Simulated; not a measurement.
The elements of this relaxed trial crystal are hidden behind letters.

```
lattice vectors (Å)
   3.7366    0.0000    0.0000
  -1.8683    3.2360    0.0000
   0.0000    0.0000    7.5000
fractional positions
X 0.6667 0.3333 0.7477
X 0.6667 0.3333 0.2523
Z 0.0000 0.0000 0.0000
Q 0.0000 0.0000 0.5000
```

These are results of DFT PBE, scalar-relativistic, plane waves, PAW, not measurements. Plane waves to 420 eV, a 12×12×6 mesh through Γ for the 4-atom cell and 0.10 eV Gaussian smearing; no spin polarisation.

* Space group: P-6m2 (No. 187)
* Conventional cell: a = 3.737 Å, c = 7.500 Å
* Volume per atom: 22.67 Å³
* Density: 5.31 g/cm³
* Energy over the elements: +0.09 eV/atom
* Gap on the 12×12×6 mesh of the 4-atom cell: 0 eV (a metal)

Energies are uncorrected and count from the elements' standard states at the same level.

**Question.** X is a p-block element of period 5, Z is a p-block element of period 3 and Q is a p-block element of period 3. Which elements are they?

**Answer.** X = In, Z = Si, Q = S, so the formula is In2SiS. Density times volume gives a mean mass of 5.31 × 22.67/1.6605 = 72.5 u per atom, and this set has 72.4 u. In has 3 S at 2.85 Å and 3 Si at 2.87 Å; Si has 6 In at 2.87 Å; around S lie 6 In at 2.85 Å. Swapping Si and S gives the same structure, so either order is right.

Symmetry constrained the relaxation, so the result can be a saddle point. Another cell of In2SiS relaxed alike, in P4/mmm, lies 131 meV/atom lower, so this cell isn't the stable form at this level.

Wall time of the runs with 4 atoms in the input, where recorded: PBE single point, 2.2 s; PBE cell relaxation (4 runs), 14 to 79 s each. They ran on one thread of Arm Neoverse V2. Launch command: `dft run input.yaml --threads 1 --pin off --max-ram 2560MiB --backend cpu --events-out ev --progress --plain --runs-dir out`. Each time covers all that its run computed. The hosts were shared, and the program was a development build.
